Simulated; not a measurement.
**Structure optimisation: bismuth, dhcp**

These are results of DFT, RPBE, plane waves (420 eV) with PAW, scalar-relativistic, not measurements. (PAW data from PBE, frozen cores regenerated.)

k-point mesh 10×10×3, Fermi-Dirac smearing 0.1 eV, no spin polarisation. Cell and atoms relax.

Starting structure:

```
CELL_PARAMETERS angstrom
3.55798 0.00000 0.00000
-1.77899 3.08130 0.00000
0.00000 0.00000 11.62037
ATOMIC_POSITIONS crystal
Bi 0.00000 0.00000 0.00000
Bi 0.00000 0.00000 0.50000
Bi 0.33333 0.66667 0.25000
Bi 0.66667 0.33333 0.75000
```

Q: What cell does the relaxation end in?

A: P6_3/mmc with a = 3.556 Å, c = 11.911 Å (c/a = 3.350); 32.60 Å³ per atom against 31.85 at the start (2.4 %).

Q: How much energy does the relaxation gain?

A: 4.6 meV per atom.

Path of the relaxation (the plane waves are chosen anew near the end, which can shift the energy a little):

| step | E − E(final) (meV/atom) | V (Å³/atom) | P (GPa) | max force (eV/Å) |
| --- | --- | --- | --- | --- |
| 0 | 4.55 | 31.849 | 1.12 | 0.000 |
| 1 | 0.77 | 32.825 | -0.36 | 0.000 |
| 2 | 0.20 | 32.638 | -0.08 | 0.000 |
| 3 | 0.14 | 32.604 | -0.01 | 0.000 |
| 4 | 0.00 | 32.604 | -0.02 | 0.000 |

Time and hardware: the RPBE relaxation behind this (4 atoms in its input) took 14 s (wall time) on 2 threads (processor not recorded). The program was a development build.
